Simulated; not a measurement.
The calculation used DFT PBE, scalar-relativistic, plane waves, PAW. All cells share a 420 eV cutoff and Γ-centred k meshes spaced at most about 0.3 Å⁻¹ (about 0.25 or finer for metals, 2π included). No spin polarisation.

These are static total energies at zero pressure.

**Question.** Order these relaxed structures of BaPtPbSe3 by energy, lowest first, with the energy over the lowest of them.
A. Space group Cm (No. 8), monoclinic, a = 18.718 Å, b = 4.253 Å, c = 4.784 Å, β = 92.1°. Ba is surrounded by 5 Se at 3.26–3.36 Å, 4 Pt at 3.56–3.67 Å and 2 Se at 3.59–3.75 Å; Pt has 3 Se at 2.40–2.44 Å and 4 Ba at 3.56–3.67 Å; Pb is surrounded by 2 Se at 2.83 Å, 2 Se at 3.08–3.15 Å and 2 Se at 3.65 Å; around Se on its first site lie 2 Pt at 2.40 Å, 1 Pb at 3.15 Å and 2 Ba at 3.59–3.75 Å; 2 more sites not described.
B. Space group P4mm (No. 99), tetragonal, a = 4.742 Å, c = 7.653 Å. Ba is surrounded by 4 Se at 3.39 Å, 1 Pb at 3.48 Å and 4 Se at 3.66 Å; around Pt lie 4 Se at 2.57 Å and 1 Se at 2.75 Å; Pb is surrounded by 4 Se at 2.95 Å, 4 Pt at 3.44 Å and 1 Ba at 3.48 Å; Se on a site of symmetry 2mm is surrounded by 2 Pt at 2.57 Å, 2 Pb at 2.95 Å, 4 Se at 3.35 Å and 2 Ba at 3.39 Å; 1 more site not described.
C. Space group P3m1 (No. 156), trigonal, a = 4.360 Å, c = 9.864 Å. Ba is surrounded by 6 Se at 3.24–3.25 Å and 3 Pt at 3.80 Å; Pt is surrounded by 3 Se at 2.65 Å, 3 Se at 2.81 Å and 3 Ba at 3.80 Å; Pb has 6 Se at 3.10–3.15 Å; Se on its first site has 3 Pb at 3.10 Å and 3 Ba at 3.25 Å; 2 more sites not described.

**Answer.** A (0 meV/atom), C (23 meV/atom), B (104 meV/atom). Counting Se atoms around Ba, Pb and Pt (those within 1.25 times the shortest such distance or 1.15 times the sum of covalent radii): A has Ba 7, Pt 3, Pb 4; C has Ba 6, Pt 6, Pb 6; B has Ba 8, Pt 5, Pb 4. All come from invented guesses.

The k mesh leaves some 4 meV/atom of noise in the energy of each metallic cell. Spin–orbit coupling, which can matter for Pb and Pt, is left out. Cells relaxed within their symmetry can be saddle points. Some structure types and database cells were kept out of the candidates from the start, so a known form may be missing.
